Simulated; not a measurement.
These are results of an electronic-structure code, DFT PBE, scalar-relativistic, plane waves, PAW, not measurements. All cells share a 420 eV cutoff and Γ-centred k meshes spaced about 0.3 Å⁻¹ or finer (0.25 for metals, 2π included). Collinear spin in cells that started with moments and kept them past the coarse steps, no spin elsewhere.

All energies are static (0 K, no zero-point motion). All come from trial cells, and lower structures may exist.

**Question.** These unrelaxed guesses for Li2RuBr3 are each relaxed within their symmetry. Order them by the energy at which they end, lowest first.
A.

```
Li Ru Br
1.0
     3.75933    0.00000    0.00000
     0.00000    3.75933    0.00000
     0.00000    0.00000    8.43163
Li Ru Br
2 1 3
Direct
  0.50000 0.00000 0.73448
  0.00000 0.50000 0.26552
  0.50000 0.50000 0.00000
  0.50000 0.00000 0.38616
  0.00000 0.50000 0.61384
  0.00000 0.00000 0.00000
```

B.

```
Li Ru Br
1.0
     0.00000    3.00515    8.26007
     2.79549    0.00000    8.26007
     2.79549    3.00515    0.00000
Li Ru Br
2 1 3
Direct
  0.33333 0.33333 0.66667
  0.66667 0.66667 0.33333
  0.00000 0.00000 0.00000
  0.83333 0.83333 0.16667
  0.16667 0.16667 0.83333
  0.50000 0.50000 0.50000
```

C.

```
Li Ru Br
1.0
     4.33851    0.00000    0.00000
     0.00000    4.33851    0.00000
     0.00000    0.00000    7.33130
Li Ru Br
2 1 3
Direct
  0.00000 0.50000 0.13806
  0.50000 0.00000 0.86194
  0.50000 0.50000 0.50000
  0.00000 0.50000 0.59647
  0.50000 0.00000 0.40353
  0.00000 0.00000 0.00000
```

D.

```
Li Ru Br
1.0
     4.31718    0.00000    0.00000
    -2.15859    3.73878    0.00000
     0.00000    0.00000    7.23318
Li Ru Br
2 1 3
Direct
  0.66667 0.33333 0.70070
  0.33333 0.66667 0.29930
  0.00000 0.00000 0.00000
  0.66667 0.33333 0.34622
  0.33333 0.66667 0.65378
  0.00000 0.00000 0.50000
```

**Answer.** B (ends in I4/mmm, 0 meV/atom), D (ends in P-3m1, 23 meV/atom), A (ends in P-4m2, 71 meV/atom), C (ends in P-4m2, 82 meV/atom).

The k mesh leaves some 4 meV/atom of noise in the energy of each metallic cell. Weakly bound directions are ill-defined at this level, which has no dispersion term (P-4m2 at 24.9 Å³/atom), and this can change margins and order among such cells. Another magnetic order may lie lower. Cells relaxed within their symmetry can be saddle points. Some types were kept out of the candidates beforehand, so the set may lack a known form.

Cost: 8 of the runs behind this (PBE cell relaxation; inputs of 6 atoms) took 2.2 to 11 min of wall time each (median 4.7 min), on one thread of Arm Neoverse N1. Launch command: `dft run input.yaml --threads 1 --pin off --max-ram 2560MiB --backend cpu --events-out ev --progress --plain --runs-dir out`. The hosts were shared, so the times are rough. The program was a development build.
